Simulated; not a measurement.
# Structures of K2Si2Sn: which is lowest?

Plane-wave DFT with scalar-relativistic PAW potentials, cutoff 420 eV, Γ-centred meshes chosen by cell and gap, Gaussian smearing with energies taken to zero width. Every cell was relaxed (cell and atoms) in a run of its own, within the symmetry of its start. Functional: PBE.

Relaxed structures (starts from databases or built by putting these elements on another compound's sites):
A. P-3m1, 5 atoms in the computed cell, a = 4.677 Å, c = 10.031 Å; sites (symmetry × multiplicity) K 3m. × 2, Si 3m. × 2, Sn -3m. × 1; start: built
B. Cmmm, 5 atoms in the computed cell, a = 6.043 Å, b = 12.207 Å, c = 4.323 Å; sites (symmetry × multiplicity) K m2m × 4, Si 2mm × 4, Sn mmm × 2; start: built

**Question.** Rank them by energy. Could pressure change the order?

**Answer.**
| structure | group | E − E(lowest) (meV/atom) | V (Å³/atom) | gap on mesh (eV) |
| --- | --- | --- | --- | --- |
| B | Cmmm | 0.0 | 31.89 | 0.00 |
| A | P-3m1 | 43 | 38.01 | 0.00 |

B is lowest, 43 meV/atom under A. The lowest is also the densest of these, so pressure wouldn't bring one of the others in at first order. Other structures may lie lower than all of these, and vibrations aren't counted.

Timing: of two timed runs behind this (PBE cell relaxation; inputs of 5 atoms), the shorter needed 2.3 min of wall time and the longer 2.6 min, on one thread of Arm Neoverse V1. Launch command: `dft run input.yaml --threads 1 --pin off --max-ram 2560MiB --backend cpu --events-out ev --progress --plain --runs-dir out`. The hosts were shared, and the program was a development build.
